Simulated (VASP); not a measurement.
# Gap of SrO, level by level

Wanted: bands and gap of SrO from one functional after another. The levels: LDA, PBE, r2SCAN, TB-mBJ, TPSS, HSE06, r2SCANh, B3LYP, r2SCAN-EpsX, r2SCAN0 and PBE + SOC. LASPH is on for some levels and off for others; the table marks which. The start is a cell from a database of measured crystal structures.

Program: VASP 6.6.1. Level of theory: LDA; plane waves and PAW (Sr_sv, O), in the first sound run; inputs show where later runs differ. Results are calculated unless marked as measured.

Most raw output is cut from this account.

### Step 1. Set-up

The structure is cubic, space group Fm-3m (No. 225). Conventional cell: a = 5.161 Å, b = 5.161 Å, c = 5.161 Å, α = 90.00°, β = 90.00°, γ = 90.00°. Nearest to Sr lie 6 O at 2.58 Å. Nearest to O lie 6 Sr at 2.58 Å. Farther neighbours and most contacts between anions are not listed.

Structure file:

```cif
data_structure
_symmetry_space_group_name_H-M 'Fm-3m'
_symmetry_Int_Tables_number 225
_cell_length_a 5.1613
_cell_length_b 5.1613
_cell_length_c 5.1613
_cell_angle_alpha 90.000
_cell_angle_beta 90.000
_cell_angle_gamma 90.000
_cell_volume 137.49
loop_
_atom_site_label
_atom_site_type_symbol
_atom_site_symmetry_multiplicity
_atom_site_Wyckoff_symbol
_atom_site_fract_x
_atom_site_fract_y
_atom_site_fract_z
_atom_site_occupancy
Sr1 Sr 4 a 0.00000 0.00000 0.00000 1
O1 O 4 b 0.50000 0.00000 0.00000 1
```

### Step 2. Bands with LDA, k 5×5×5

The mesh alone shows little of the dispersion and can miss band extrema, so KPOINTS_OPT adds a path through the symmetry points after the self-consistent cycle. LDA, the lowest rung, knows the local density alone.

Input file INCAR:

```
SYSTEM = SrO
PREC = Accurate
ENCUT = 520
EDIFF = 1E-06
NELM = 100
ISMEAR = 0
SIGMA = 0.02
LREAL = .FALSE.
ALGO = Normal
GGA = CA
NBANDS = 20
LORBIT = 11
LWAVE = .FALSE.
LCHARG = .FALSE.
KPAR = 4
```

Input file POSCAR:

```
SrO
1.0
    0.0000000000      2.5806600000      2.5806600000
    2.5806600000      0.0000000000      2.5806600000
    2.5806600000      2.5806600000      0.0000000000
Sr O
1 1
Direct
    0.0000000000      0.0000000000      0.0000000000
    0.5000000000      0.5000000000      0.5000000000
```

Input file KPOINTS:

```
Automatic mesh
0
Gamma
5 5 5
0 0 0
```

Input file KPOINTS_OPT:

```
Line mode
16
Line-mode
Reciprocal
  0.00000000   0.00000000   0.00000000 GAMMA
  0.50000000   0.00000000   0.50000000 X

  0.50000000   0.00000000   0.50000000 X
  0.50000000   0.25000000   0.75000000 W

  0.50000000   0.25000000   0.75000000 W
  0.37500000   0.37500000   0.75000000 K

  0.37500000   0.37500000   0.75000000 K
  0.00000000   0.00000000   0.00000000 GAMMA

  0.00000000   0.00000000   0.00000000 GAMMA
  0.50000000   0.50000000   0.50000000 L

  0.50000000   0.50000000   0.50000000 L
  0.62500000   0.25000000   0.62500000 U

  0.62500000   0.25000000   0.62500000 U
  0.50000000   0.25000000   0.75000000 W

  0.50000000   0.25000000   0.75000000 W
  0.50000000   0.50000000   0.50000000 L

  0.50000000   0.50000000   0.50000000 L
  0.37500000   0.37500000   0.75000000 K

  0.62500000   0.25000000   0.62500000 U
  0.50000000   0.00000000   0.50000000 X
```

Potentials, in the order of the species: Sr_sv and O (PBE family, release 64).

The run is started by

```sh
> mpirun -np 4 vasp_std
```

Wall time 16 s (4 MPI ranks of Intel Xeon 6975P-C (Granite Rapids), shared host); peak memory 0.56 GiB; 60 s of CPU time.

The PAW data sets were made with PBE, though LDA sets exist; this is a small mismatch. At this level the cell is under a tension of 4.5 GPa, so at these settings it is away from equilibrium.

This step gave:

```
SCF cycles                        : 13
electrons                         : 16
bands                             : 20
irreducible k-points              : 10
symmetry operations               : 48
free energy (TOTEN)               : -13.43 eV
Fermi energy                      : 1.421 eV
pressure                          : -4.522 GPa
metallic                          : no
least gap on mesh and path        : 3.106 eV
least direct gap on mesh and path : 3.197 eV
valence top at k                  : 0, 0, 0
conduction bottom at k            : 0.5, 0, 0.5
least direct gap at k             : 0.5, 0, 0.5
```

Electronic bands along the path, in eV, zero at the valence-band top; v1 is the highest filled band, c1 the lowest empty one:

| point | v3 | v2 | v1 | c1 | c2 | c3 | c4 |
| --- | --- | --- | --- | --- | --- | --- | --- |
| Γ | 0.00 | 0.00 | 0.00 | 3.72 | 6.08 | 6.08 | 6.08 |
| 0.47 of the way | -1.35 | -0.14 | -0.14 | 4.37 | 5.56 | 8.12 | 8.12 |
| X | -0.45 | -0.09 | -0.09 | 3.11 | 7.67 | 10.07 | 10.12 |
| 0.53 of the way | -0.70 | -0.47 | -0.29 | 4.04 | 8.05 | 8.20 | 10.68 |
| W | -1.14 | -0.45 | -0.45 | 5.87 | 5.87 | 8.53 | 11.08 |
| 0.53 of the way | -1.06 | -0.50 | -0.48 | 4.92 | 7.10 | 8.57 | 10.60 |
| K | -0.98 | -0.58 | -0.49 | 4.63 | 7.74 | 8.63 | 10.09 |
| 0.53 of the way | -1.48 | -0.85 | -0.29 | 5.62 | 6.05 | 7.14 | 8.09 |
| Γ | 0.00 | 0.00 | 0.00 | 3.72 | 6.08 | 6.08 | 6.08 |
| 0.53 of the way | -1.42 | -0.68 | -0.68 | 5.87 | 6.18 | 7.36 | 7.36 |
| L | -2.22 | -1.14 | -1.14 | 6.40 | 8.18 | 8.74 | 8.74 |
| 0.53 of the way | -1.67 | -0.93 | -0.82 | 6.00 | 7.01 | 9.15 | 9.26 |
| U | -0.98 | -0.58 | -0.49 | 4.63 | 7.74 | 8.63 | 10.09 |
| 0.53 of the way | -1.07 | -0.49 | -0.48 | 5.00 | 6.95 | 8.56 | 10.70 |
| W | -1.14 | -0.45 | -0.45 | 5.87 | 5.87 | 8.53 | 11.08 |
| 0.47 of the way | -1.55 | -0.83 | -0.76 | 6.18 | 6.47 | 9.12 | 9.50 |
| L | -2.22 | -1.14 | -1.14 | 6.40 | 8.18 | 8.74 | 8.74 |
| 0.53 of the way | -1.67 | -0.93 | -0.82 | 6.00 | 7.01 | 9.15 | 9.26 |
| K | -0.98 | -0.58 | -0.49 | 4.63 | 7.74 | 8.63 | 10.09 |
| jump to U | -0.98 | -0.58 | -0.49 | 4.63 | 7.74 | 8.63 | 10.09 |
| 0.53 of the way | -0.46 | -0.35 | -0.22 | 3.48 | 7.95 | 9.08 | 10.34 |
| X | -0.45 | -0.09 | -0.09 | 3.11 | 7.67 | 10.07 | 10.12 |

Of the projections kept (Sr, O), the largest for each band there; the rest of the weight can lie on other orbitals:

| point | v3 | v2 | v1 | c1 | c2 | c3 | c4 |
| --- | --- | --- | --- | --- | --- | --- | --- |
| Γ | O 0.98 | O 0.98 | O 0.98 | Sr 0.61 | Sr 1.00 | Sr 1.00 | Sr 1.00 |
| X | O 0.83 | O 0.93 | O 0.93 | Sr 1.00 | Sr 0.81 | O 0.54 | Sr 1.00 |
| W | O 0.89 | O 0.84 | O 0.84 | Sr 0.77 | Sr 0.77 | Sr 0.87 | Sr 1.00 |
| K | O 0.86 | O 0.89 | O 0.83 | Sr 0.81 | Sr 0.70 | Sr 0.82 | Sr 1.00 |
| Γ | O 0.98 | O 0.98 | O 0.98 | Sr 0.61 | Sr 1.00 | Sr 1.00 | Sr 1.00 |
| L | O 0.81 | O 0.86 | O 0.86 | Sr 0.50 | Sr 0.88 | Sr 0.85 | Sr 0.85 |

The gap is 3.11 eV, indirect, from Γ to X.

### Step 3. Bands with PBE, k 5×5×5

This step: PBE; plane waves and PAW (Sr_sv, O) (VASP 6.6.1).

PBE, the usual starting point, adds the gradient of the density.

INCAR: that of step 2 with these lines changed.

```diff
@@ -9,3 +9,3 @@
 ALGO = Normal
-GGA = CA
+GGA = PE
 NBANDS = 20
```

POSCAR is that of step 2.

KPOINTS is that of step 2.

KPOINTS_OPT is that of step 2.

The run is started by

```sh
> mpirun -np 4 vasp_std
```

It took 16 s on 4 MPI ranks; peak memory 0.61 GiB; 62 s of CPU time.

At this level the cell is under a pressure of 2.3 GPa, so at these settings it is away from equilibrium.

Numbers from this step:

- free energy (TOTEN): -12.05 eV
- Fermi energy: 1.699 eV
- pressure: 2.286 GPa
- least gap on mesh and path: 3.270 eV
- least direct gap on mesh and path: 3.366 eV

Electronic bands along the path, in eV, zero at the valence-band top; v1 is the highest filled band, c1 the lowest empty one:

| point | v3 | v2 | v1 | c1 | c2 | c3 | c4 |
| --- | --- | --- | --- | --- | --- | --- | --- |
| Γ | 0.00 | 0.00 | 0.00 | 3.90 | 6.18 | 6.18 | 6.18 |
| 0.47 of the way | -1.32 | -0.14 | -0.14 | 4.52 | 5.72 | 8.18 | 8.18 |
| X | -0.45 | -0.10 | -0.10 | 3.27 | 7.72 | 10.10 | 10.28 |
| 0.53 of the way | -0.68 | -0.47 | -0.28 | 4.18 | 8.16 | 8.23 | 10.66 |
| W | -1.11 | -0.45 | -0.45 | 5.99 | 5.99 | 8.54 | 11.01 |
| 0.53 of the way | -1.03 | -0.50 | -0.48 | 5.05 | 7.21 | 8.59 | 10.57 |
| K | -0.95 | -0.57 | -0.49 | 4.76 | 7.85 | 8.65 | 10.08 |
| 0.53 of the way | -1.43 | -0.83 | -0.28 | 5.74 | 6.21 | 7.23 | 8.15 |
| Γ | 0.00 | 0.00 | 0.00 | 3.90 | 6.18 | 6.18 | 6.18 |
| 0.53 of the way | -1.37 | -0.67 | -0.67 | 5.99 | 6.35 | 7.44 | 7.44 |
| L | -2.15 | -1.12 | -1.12 | 6.50 | 8.37 | 8.78 | 8.78 |
| 0.53 of the way | -1.62 | -0.91 | -0.81 | 6.12 | 7.13 | 9.18 | 9.30 |
| U | -0.95 | -0.57 | -0.49 | 4.76 | 7.85 | 8.65 | 10.08 |
| 0.53 of the way | -1.05 | -0.48 | -0.48 | 5.14 | 7.06 | 8.57 | 10.67 |
| W | -1.11 | -0.45 | -0.45 | 5.99 | 5.99 | 8.54 | 11.01 |
| 0.47 of the way | -1.51 | -0.82 | -0.75 | 6.30 | 6.60 | 9.15 | 9.52 |
| L | -2.15 | -1.12 | -1.12 | 6.50 | 8.37 | 8.78 | 8.78 |
| 0.53 of the way | -1.62 | -0.91 | -0.81 | 6.12 | 7.13 | 9.18 | 9.30 |
| K | -0.95 | -0.57 | -0.49 | 4.76 | 7.85 | 8.65 | 10.08 |
| jump to U | -0.95 | -0.57 | -0.49 | 4.76 | 7.85 | 8.65 | 10.08 |
| 0.53 of the way | -0.46 | -0.34 | -0.22 | 3.64 | 7.99 | 9.20 | 10.32 |
| X | -0.45 | -0.10 | -0.10 | 3.27 | 7.72 | 10.10 | 10.28 |

Of the projections kept (Sr, O), the largest for each band there; the rest of the weight can lie on other orbitals:

| point | v3 | v2 | v1 | c1 | c2 | c3 | c4 |
| --- | --- | --- | --- | --- | --- | --- | --- |
| Γ | O 0.98 | O 0.98 | O 0.98 | Sr 0.62 | Sr 1.00 | Sr 1.00 | Sr 1.00 |
| X | O 0.84 | O 0.93 | O 0.93 | Sr 1.00 | Sr 0.82 | Sr 1.00 | O 0.54 |
| W | O 0.89 | O 0.85 | O 0.85 | Sr 0.78 | Sr 0.78 | Sr 0.87 | Sr 1.00 |
| K | O 0.87 | O 0.90 | O 0.84 | Sr 0.82 | Sr 0.72 | Sr 0.82 | Sr 1.00 |
| Γ | O 0.98 | O 0.98 | O 0.98 | Sr 0.62 | Sr 1.00 | Sr 1.00 | Sr 1.00 |
| L | O 0.82 | O 0.86 | O 0.86 | Sr 0.52 | Sr 0.88 | Sr 0.86 | Sr 0.86 |

The gap is 3.27 eV, indirect, from Γ to X. Against LDA that is +0.16 eV; the cost is about the same.

### Step 4. Bands with r2SCAN, k 5×5×5

This step: r2SCAN; plane waves and PAW (Sr_sv, O) (VASP 6.6.1).

r2SCAN adds the kinetic-energy density, costs more than a GGA and is run with LASPH.

INCAR: that of step 3 with these lines changed.

```diff
@@ -9,3 +9,4 @@
 ALGO = Normal
-GGA = PE
+METAGGA = R2SCAN
+LASPH = .TRUE.
 NBANDS = 20
```

POSCAR is that of step 3.

KPOINTS is that of step 3.

KPOINTS_OPT is that of step 3.

The run is started by

```sh
> mpirun -np 4 vasp_std
```

It took 55 s on 4 MPI ranks; peak memory 0.64 GiB; 3.6 min of CPU time.

The PAW data sets were made with PBE, which is usual practice but a small mismatch for other functionals.

Electronic bands along the path, in eV, zero at the valence-band top; v1 is the highest filled band, c1 the lowest empty one:

| point | v3 | v2 | v1 | c1 | c2 | c3 | c4 |
| --- | --- | --- | --- | --- | --- | --- | --- |
| Γ | 0.00 | 0.00 | 0.00 | 4.57 | 6.75 | 6.75 | 6.75 |
| 0.47 of the way | -1.29 | -0.14 | -0.14 | 5.03 | 6.41 | 8.80 | 8.80 |
| X | -0.45 | -0.09 | -0.09 | 3.75 | 8.43 | 10.84 | 11.01 |
| 0.53 of the way | -0.67 | -0.47 | -0.27 | 4.67 | 8.76 | 8.94 | 11.42 |
| W | -1.10 | -0.44 | -0.44 | 6.52 | 6.52 | 9.24 | 11.63 |
| 0.53 of the way | -1.01 | -0.49 | -0.47 | 5.56 | 7.78 | 9.29 | 11.20 |
| K | -0.93 | -0.57 | -0.48 | 5.27 | 8.44 | 9.35 | 10.70 |
| 0.53 of the way | -1.39 | -0.83 | -0.28 | 6.27 | 6.88 | 7.81 | 8.79 |
| Γ | 0.00 | 0.00 | 0.00 | 4.57 | 6.75 | 6.75 | 6.75 |
| 0.53 of the way | -1.32 | -0.66 | -0.66 | 6.53 | 7.01 | 8.03 | 8.03 |
| L | -2.10 | -1.11 | -1.11 | 7.06 | 8.99 | 9.42 | 9.42 |
| 0.53 of the way | -1.58 | -0.91 | -0.80 | 6.66 | 7.70 | 9.81 | 10.01 |
| U | -0.93 | -0.57 | -0.48 | 5.27 | 8.44 | 9.35 | 10.70 |
| 0.53 of the way | -1.03 | -0.47 | -0.47 | 5.65 | 7.63 | 9.28 | 11.29 |
| W | -1.10 | -0.44 | -0.44 | 6.52 | 6.52 | 9.24 | 11.63 |
| 0.47 of the way | -1.47 | -0.81 | -0.74 | 6.84 | 7.15 | 9.86 | 10.17 |
| L | -2.10 | -1.11 | -1.11 | 7.06 | 8.99 | 9.42 | 9.42 |
| 0.53 of the way | -1.58 | -0.91 | -0.80 | 6.66 | 7.70 | 9.81 | 10.01 |
| K | -0.93 | -0.57 | -0.48 | 5.27 | 8.44 | 9.35 | 10.70 |
| jump to U | -0.93 | -0.57 | -0.48 | 5.27 | 8.44 | 9.35 | 10.70 |
| 0.53 of the way | -0.46 | -0.33 | -0.22 | 4.12 | 8.70 | 9.84 | 11.07 |
| X | -0.45 | -0.09 | -0.09 | 3.75 | 8.43 | 10.84 | 11.01 |

Of the projections kept (Sr, O), the largest for each band there; the rest of the weight can lie on other orbitals:

| point | v3 | v2 | v1 | c1 | c2 | c3 | c4 |
| --- | --- | --- | --- | --- | --- | --- | --- |
| Γ | O 0.98 | O 0.98 | O 0.98 | Sr 0.62 | Sr 1.00 | Sr 1.00 | Sr 1.00 |
| X | O 0.85 | O 0.94 | O 0.94 | Sr 1.00 | Sr 0.83 | Sr 1.00 | O 0.56 |
| W | O 0.90 | O 0.86 | O 0.86 | Sr 0.79 | Sr 0.79 | Sr 0.88 | Sr 1.00 |
| K | O 0.88 | O 0.90 | O 0.85 | Sr 0.83 | Sr 0.73 | Sr 0.83 | Sr 1.00 |
| Γ | O 0.98 | O 0.98 | O 0.98 | Sr 0.62 | Sr 1.00 | Sr 1.00 | Sr 1.00 |
| L | O 0.84 | O 0.87 | O 0.87 | Sr 0.54 | Sr 0.87 | Sr 0.87 | Sr 0.87 |

The gap is 3.75 eV, indirect, from Γ to X. Against LDA that is +0.64 eV; this run took 3.4 times the core time.

### Step 5. Bands with TB-mBJ, k 5×5×5

This step: TB-mBJ; plane waves and PAW (Sr_sv, O) (VASP 6.6.1).

TB-mBJ is a local potential fitted to gaps: it costs far less than a hybrid but gives no energy.

INCAR: that of step 4 with these lines changed.

```diff
@@ -4,3 +4,3 @@
 EDIFF = 1E-06
-NELM = 100
+NELM = 150
 ISMEAR = 0
@@ -9,3 +9,3 @@
 ALGO = Normal
-METAGGA = R2SCAN
+METAGGA = MBJ
 LASPH = .TRUE.
```

POSCAR is that of step 4.

KPOINTS is that of step 4.

KPOINTS_OPT is that of step 4.

The run is started by

```sh
> mpirun -np 4 vasp_std
```

Wall time 1.9 min (4 MPI ranks); peak memory 0.64 GiB.

This functional is a potential without an energy, so its energies, forces and stress mean nothing and are not read.

Electronic bands along the path, in eV, zero at the valence-band top; v1 is the highest filled band, c1 the lowest empty one:

| point | v3 | v2 | v1 | c1 | c2 | c3 | c4 |
| --- | --- | --- | --- | --- | --- | --- | --- |
| Γ | 0.00 | 0.00 | 0.00 | 5.98 | 7.24 | 7.24 | 7.24 |
| 0.47 of the way | -1.10 | -0.11 | -0.11 | 5.98 | 7.48 | 9.01 | 9.01 |
| X | -0.34 | -0.08 | -0.08 | 4.91 | 8.46 | 10.16 | 11.21 |
| 0.53 of the way | -0.60 | -0.35 | -0.20 | 5.71 | 8.84 | 9.42 | 10.76 |
| W | -0.98 | -0.32 | -0.32 | 7.38 | 7.38 | 9.02 | 11.22 |
| 0.53 of the way | -0.88 | -0.40 | -0.35 | 6.50 | 8.54 | 9.11 | 10.93 |
| K | -0.75 | -0.52 | -0.36 | 6.24 | 9.19 | 9.21 | 10.53 |
| 0.53 of the way | -1.13 | -0.76 | -0.20 | 7.11 | 7.93 | 8.17 | 8.94 |
| Γ | 0.00 | 0.00 | 0.00 | 5.98 | 7.24 | 7.24 | 7.24 |
| 0.53 of the way | -1.02 | -0.60 | -0.60 | 7.30 | 8.29 | 8.35 | 8.35 |
| L | -1.66 | -1.01 | -1.01 | 7.78 | 9.49 | 9.49 | 10.64 |
| 0.53 of the way | -1.26 | -0.83 | -0.69 | 7.48 | 8.52 | 9.83 | 10.00 |
| U | -0.75 | -0.52 | -0.36 | 6.24 | 9.19 | 9.21 | 10.53 |
| 0.53 of the way | -0.90 | -0.38 | -0.35 | 6.58 | 8.39 | 9.10 | 11.00 |
| W | -0.98 | -0.32 | -0.32 | 7.38 | 7.38 | 9.02 | 11.22 |
| 0.47 of the way | -1.20 | -0.72 | -0.64 | 7.63 | 8.00 | 9.78 | 10.14 |
| L | -1.66 | -1.01 | -1.01 | 7.78 | 9.49 | 9.49 | 10.64 |
| 0.53 of the way | -1.26 | -0.83 | -0.69 | 7.48 | 8.52 | 9.83 | 10.00 |
| K | -0.75 | -0.52 | -0.36 | 6.24 | 9.19 | 9.21 | 10.53 |
| jump to U | -0.75 | -0.52 | -0.36 | 6.24 | 9.19 | 9.21 | 10.53 |
| 0.53 of the way | -0.35 | -0.26 | -0.20 | 5.23 | 8.68 | 10.39 | 10.42 |
| X | -0.34 | -0.08 | -0.08 | 4.91 | 8.46 | 10.16 | 11.21 |

Of the projections kept (Sr, O), the largest for each band there; the rest of the weight can lie on other orbitals:

| point | v3 | v2 | v1 | c1 | c2 | c3 | c4 |
| --- | --- | --- | --- | --- | --- | --- | --- |
| Γ | O 0.98 | O 0.98 | O 0.98 | Sr 0.68 | Sr 1.00 | Sr 1.00 | Sr 1.00 |
| X | O 0.89 | O 0.95 | O 0.95 | Sr 1.00 | Sr 0.86 | Sr 1.00 | Sr 1.00 |
| W | O 0.90 | O 0.90 | O 0.90 | Sr 0.88 | Sr 0.88 | Sr 0.90 | Sr 1.00 |
| K | O 0.90 | O 0.91 | O 0.89 | Sr 0.90 | Sr 0.85 | Sr 0.86 | Sr 1.00 |
| Γ | O 0.98 | O 0.98 | O 0.98 | Sr 0.68 | Sr 1.00 | Sr 1.00 | Sr 1.00 |
| L | O 0.86 | O 0.88 | O 0.88 | Sr 0.67 | Sr 0.90 | Sr 0.90 | Sr 0.84 |

The gap is 4.91 eV, indirect, from Γ to X. Against LDA that is +1.80 eV; this run took 6.9 times the core time.

### Step 6. Bands with TPSS, k 5×5×5

This step: TPSS; plane waves and PAW (Sr_sv, O) (VASP 6.6.1).

TPSS is an older meta-GGA.

INCAR: that of step 5 with these lines changed.

```diff
@@ -4,3 +4,3 @@
 EDIFF = 1E-06
-NELM = 150
+NELM = 100
 ISMEAR = 0
@@ -9,3 +9,3 @@
 ALGO = Normal
-METAGGA = MBJ
+METAGGA = TPSS
 LASPH = .TRUE.
```

POSCAR is that of step 5.

KPOINTS is that of step 5.

KPOINTS_OPT is that of step 5.

The run is started by

```sh
> mpirun -np 4 vasp_std
```

The job ended after 67 s (4 MPI ranks; peak memory 0.63 GiB; 4.4 min of CPU time).

The electronic bands at the labelled points (eV, zero at the valence-band top; v1 is the highest filled band, c1 the lowest empty one):

| point | v3 | v2 | v1 | c1 | c2 | c3 | c4 |
| --- | --- | --- | --- | --- | --- | --- | --- |
| Γ | 0.00 | 0.00 | 0.00 | 3.97 | 6.40 | 6.40 | 6.40 |
| 0.47 of the way | -1.33 | -0.14 | -0.14 | 4.64 | 5.83 | 8.43 | 8.43 |
| X | -0.47 | -0.10 | -0.10 | 3.35 | 7.97 | 10.32 | 10.44 |
| 0.53 of the way | -0.68 | -0.49 | -0.29 | 4.27 | 8.29 | 8.49 | 11.00 |
| W | -1.11 | -0.46 | -0.46 | 6.10 | 6.10 | 8.80 | 11.32 |
| 0.53 of the way | -1.03 | -0.50 | -0.50 | 5.15 | 7.34 | 8.85 | 10.87 |
| K | -0.96 | -0.57 | -0.51 | 4.86 | 7.97 | 8.91 | 10.36 |
| 0.53 of the way | -1.44 | -0.83 | -0.29 | 5.86 | 6.31 | 7.45 | 8.40 |
| Γ | 0.00 | 0.00 | 0.00 | 3.97 | 6.40 | 6.40 | 6.40 |
| 0.53 of the way | -1.38 | -0.67 | -0.67 | 6.12 | 6.42 | 7.67 | 7.67 |
| L | -2.17 | -1.12 | -1.12 | 6.64 | 8.36 | 9.04 | 9.04 |
| 0.53 of the way | -1.63 | -0.91 | -0.81 | 6.24 | 7.24 | 9.45 | 9.54 |
| U | -0.96 | -0.57 | -0.51 | 4.86 | 7.97 | 8.91 | 10.36 |
| 0.53 of the way | -1.05 | -0.50 | -0.49 | 5.24 | 7.19 | 8.84 | 10.96 |
| W | -1.11 | -0.46 | -0.46 | 6.10 | 6.10 | 8.80 | 11.32 |
| 0.47 of the way | -1.52 | -0.82 | -0.75 | 6.42 | 6.70 | 9.40 | 9.80 |
| L | -2.17 | -1.12 | -1.12 | 6.64 | 8.36 | 9.04 | 9.04 |
| 0.53 of the way | -1.63 | -0.91 | -0.81 | 6.24 | 7.24 | 9.45 | 9.54 |
| K | -0.96 | -0.57 | -0.51 | 4.86 | 7.97 | 8.91 | 10.36 |
| jump to U | -0.96 | -0.57 | -0.51 | 4.86 | 7.97 | 8.91 | 10.36 |
| 0.53 of the way | -0.48 | -0.35 | -0.23 | 3.72 | 8.24 | 9.32 | 10.66 |
| X | -0.47 | -0.10 | -0.10 | 3.35 | 7.97 | 10.32 | 10.44 |

Of the projections kept (Sr, O), the largest for each band there; the rest of the weight can lie on other orbitals:

| point | v3 | v2 | v1 | c1 | c2 | c3 | c4 |
| --- | --- | --- | --- | --- | --- | --- | --- |
| Γ | O 0.98 | O 0.98 | O 0.98 | Sr 0.62 | Sr 1.00 | Sr 1.00 | Sr 1.00 |
| X | O 0.84 | O 0.93 | O 0.93 | Sr 1.00 | Sr 0.83 | O 0.56 | Sr 1.00 |
| W | O 0.90 | O 0.85 | O 0.85 | Sr 0.77 | Sr 0.77 | Sr 0.88 | Sr 1.00 |
| K | O 0.87 | O 0.90 | O 0.84 | Sr 0.82 | Sr 0.70 | Sr 0.83 | Sr 1.00 |
| Γ | O 0.98 | O 0.98 | O 0.98 | Sr 0.62 | Sr 1.00 | Sr 1.00 | Sr 1.00 |
| L | O 0.82 | O 0.87 | O 0.87 | Sr 0.51 | Sr 0.88 | Sr 0.86 | Sr 0.86 |

The gap is 3.35 eV, indirect, from Γ to X. Against LDA that is +0.24 eV; this run took 4.1 times the core time.

### Step 7. Starting orbitals for the hybrid

This step: PBE; plane waves and PAW (Sr_sv, O) (VASP 6.6.1).

A hybrid converges badly from random orbitals, so a cheap semilocal run writes a WAVECAR on the same mesh first.

Input file INCAR:

```
SYSTEM = SrO
PREC = Accurate
ENCUT = 520
EDIFF = 1E-05
NELM = 100
ISMEAR = 0
SIGMA = 0.02
LREAL = .FALSE.
ALGO = Normal
GGA = PE
NBANDS = 14
LORBIT = 11
LWAVE = .TRUE.
LCHARG = .FALSE.
KPAR = 4
```

POSCAR is that of step 6.

KPOINTS is that of step 6.

The run is started by

```sh
> mpirun -np 4 vasp_std
```

The job ended after 3.8 s (4 MPI ranks; peak memory 0.57 GiB; 12 s of CPU time).

The gap is read on the k-mesh alone, so it is an upper bound where the band edges lie off the mesh.

A gap read on the k-mesh alone can miss the band edges.

This step gave:

```
SCF cycles                     : 12
bands                          : 14
free energy (TOTEN)            : -12.05 eV
Fermi energy                   : 1.825 eV
pressure                       : 2.289 GPa
conduction bottom at k         : 0.4, 0.4, 0
least direct gap at k          : 0.4, 0.4, 0
gap on the k-mesh              : 3.453 eV
least direct gap on the k-mesh : 3.570 eV
```

(Continued in part 2 of 3.)

[Lines on the potential files, build, host, timing and source positions are cut from VASP's logs without a mark.]

[Logs are printed without paths, hosts, clocks, repeated set-up lines and the standing remarks that a program may print on its own settings, such as how far it seeks lower states.]

[Hosts, paths, dates, database ids (printed as entryN), source tags and the programs' standing remarks are cut or masked in the printed files.]

[A measured line is paired with the nearest computed mode of its activity, which favours agreement.]

[In band tables of VASP the shares of atoms and orbitals are scaled to a sum of 1 inside the atoms' spheres.]
